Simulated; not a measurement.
The calculation used DFT PBE, scalar-relativistic, plane waves, PAW, and for the lanthanide a 4f-in-core norm-conserving potential. All cells share a 690 eV cutoff and Γ-centred k meshes spaced at most about 0.3 Å⁻¹ (about 0.25 or finer for metals, 2π included). No spin polarisation in the final relaxations.

All energies are static (0 K, no zero-point motion).

Two relaxed structures of TmCdBr:

A.

```xyz
6
Lattice="4.9649 0.0000 0.0000 0.0000 4.9649 0.0000 0.0000 0.0000 7.0844" Properties=species:S:1:pos:R:3 pbc="T T T"
Tm    2.4825    2.4825    0.0000
Tm    0.0000    0.0000    0.0000
Cd    0.0000    2.4825    1.9639
Cd    2.4825    0.0000    5.1205
Br    0.0000    2.4825    4.9868
Br    2.4825    0.0000    2.0976
```

B.

```xyz
3
Lattice="3.8705 0.0000 0.0000 0.0000 3.8705 0.0000 0.0000 0.0000 6.3846" Properties=species:S:1:pos:R:3 pbc="T T T"
Tm    0.0000    0.0000    0.0000
Cd    1.9353    1.9353    3.1923
Br    1.9353    1.9353    0.0000
```

Question: Which is lower in energy, and by how much?

Answer: A is lower, by 0.33 eV/atom. A has space group P4/nmm (No. 129), 29.1 Å³/atom and no gap on its mesh; B has space group P4/mmm (No. 123), 31.9 Å³/atom and no gap. Counting Br atoms around Cd and Tm (those within 1.25 times the shortest such distance or 1.15 times the sum of covalent radii, 1.27 where that leaves under three; a plus sign parts nearer from farther groups; the shortest distance is added where it exceeds 1.18 times the sum of covalent radii), A has Tm 4, Cd 1+4 and B has Tm 4, Cd 2 from 3.2 Å. The denser one is the lower, and pressure would at first widen the difference. In A, around Tm lie 4 Cd at 3.17 Å, 4 Br at 3.25 Å and 4 Tm at 3.51 Å; Cd has 1 Br at 3.02 Å, 4 Tm at 3.17 Å and 4 Br at 3.51 Å; around Br lie 1 Cd at 3.02 Å, 4 Tm at 3.25 Å and 4 Cd at 3.51 Å. In B, around Tm lie 4 Br at 2.74 Å, 4 Tm at 3.87 Å and 8 Cd at 4.20 Å; Cd is surrounded by 2 Br at 3.19 Å, 4 Cd at 3.87 Å and 8 Tm at 4.20 Å; Br is surrounded by 4 Tm at 2.74 Å and 2 Cd at 3.19 Å. Both come from invented guesses. A third cell relaxed alike, in P4/mmm, lies 150 meV/atom below the lower of the two.

Cells relaxed within their symmetry can be saddle points.

The lanthanide is trivalent by construction, without f bands, f moments or other valences.

Time and hardware: 3 of the runs behind this (PBE cell relaxation; inputs of 3 to 6 atoms) needed 68 s to 7.3 min of wall time each, on one thread of Arm Neoverse V2. Launch command: `dft run input.yaml --threads 1 --pin off --max-ram 2560MiB --backend cpu --events-out ev --progress --plain --runs-dir out`. The hosts were shared with other jobs. The program was a development build.
